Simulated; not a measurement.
Method: DFT PBE, scalar-relativistic, plane waves, PAW. All cells share a 420 eV cutoff and Γ-centred k meshes spaced at most about 0.3 Å⁻¹ (about 0.25 or finer for metals, 2π included). No spin polarisation.

These are static total energies at zero pressure.

Two forms of ZnSi₂N₂ were relaxed alike.

A.

```xyz
5
Lattice="-1.8023 1.8023 4.2319 1.8023 -1.8023 4.2319 1.8023 1.8023 -4.2319" Properties=species:S:1:pos:R:3 pbc="T T T"
Zn    0.0000    0.0000    0.0000
Si    0.0000    0.0000    2.8180
Si    0.0000    0.0000    5.6457
N     1.8023    0.0000    2.1159
N     0.0000    1.8023    2.1159
```

B.

```xyz
10
Lattice="5.2779 0.0000 0.0000 0.0000 5.2779 0.0000 0.0000 0.0000 4.1432" Properties=species:S:1:pos:R:3 pbc="T T T"
Zn    0.0000    0.0000    3.1074
Zn    0.0000    0.0000    1.0358
Si    1.2752    2.6390    0.0000
Si    4.0027    2.6390    0.0000
Si    2.6390    1.2752    2.0716
Si    2.6390    4.0027    2.0716
N     2.6390    1.3763    0.0000
N     2.6390    3.9016    0.0000
N     3.9016    2.6390    2.0716
N     1.3763    2.6390    2.0716
```

Question: Which is lower in energy, and by how much?

Answer: A is lower, by 44 meV/atom. A has space group I4/mmm (No. 139), 11.0 Å³/atom and no gap on its mesh; B has space group P4_2/mmc (No. 131), 11.5 Å³/atom and no gap. The shortest distance is 1.93 Å (Si–N) in A and 1.86 Å (Si–N) in B. B holds Si–Si pairs (shortest 2.55 Å); in A the shortest Si–Si distance is 2.83 Å, near bonding range too. The denser one is the lower, and pressure would at first widen the difference. Even the lower one lies +0.16 eV/atom against the reference forms of the elements (uncorrected), so neither is stable at this level. In A, Zn has 8 N at 2.78 Å and 10 Si at 2.82–2.91 Å; around Si lie 4 N at 1.93 Å, 5 Zn at 2.82–2.91 Å and 5 Si at 2.83–2.91 Å; N has 4 Si at 1.93 Å, 4 N at 2.55 Å and 4 Zn at 2.78 Å. In B, around Zn lie 2 Zn at 2.07 Å; Si has 2 N at 1.86 Å, 2 N at 2.07 Å and 1 Si at 2.55 Å; N has 2 Si at 1.86 Å and 2 Si at 2.07 Å. Both come from invented guesses. The lowest form computed isn't among them: it has space group P-3m1 (No. 164), 13.9 Å³/atom and lies 0.48 eV/atom below the best shown.

Cells relaxed within their symmetry can be saddle points. Some candidate types were left out of the draw beforehand, so a known form may be missing.
